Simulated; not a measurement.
**InP₃ at a changed volume — ¹¹⁵In nuclear quadrupole resonance**

Cell: a structure deposited in the COD, relaxed with PBE at fixed cell and then changed (volume scaled by 0.94, ions relaxed).

Space group R-3m:H (No. 166); a = 7.2969, c = 9.6832 Å, γ = 120.00°.

| site | Wyckoff | site symmetry | x | y | z |
| --- | --- | --- | --- | --- | --- |
| In | 6c | 3m | 0.0000 | 0.0000 | 0.2738 |
| P | 18h | .m | 0.1833 | 0.8167 | 0.6088 |

One atom of each set is listed; the run and its k-mesh use a cell of 8 atoms with edges of 5.31, 5.31, 5.31 Å.

Computed with an electronic-structure code: DFT, PBE, plane waves and PAW, scalar-relativistic, 420 eV cutoff, Γ-centred 9×9×9 k-points, Fermi–Dirac smearing 0.05 eV.

¹¹⁵In: I = 9/2, Q = 772.0 mb (year-2017 value). Static lattice, zero field.

Q: The simulated lines lie at 4.71, 9.41, 14.1, 18.8 MHz. What are |C_Q|, η and |V_zz| at In?

A: For I = 9/2 and η = 0 the lines are |C_Q|/24 times 1, 2, 3 and 4; η shifts the lowest up most. Here |C_Q| = 113 MHz, η = 0.00 and |V_zz| = 6.05 × 10²¹ V/m². The calculation gives V_zz positive; the lines don't show the sign. The site has 6 P at 2.58–2.82 Å.

An axis of threefold or higher order runs through In, so V_zz lies along it and η is zero.

The run finds no gap above 0.1 eV (a metal, or nearly one), so the gradients can move by 10 % or more with the k-mesh. Without spin–orbit coupling (the program notes it for In) the gradients can shift by some per cent, and by up to a factor of two, as the program warns. At this changed cell the PBE pressure is 7 GPa.

The relaxation (4 steps) took 54 s of wall time (54 s of CPU time) and 0.73 GiB at its peak, on 1 thread of Intel Xeon Platinum 8488C (Sapphire Rapids) (x86_64; 16 cores open to the job, memory cap 3.0 GiB, no GPU), a shared host with a load of 0.3 a core.
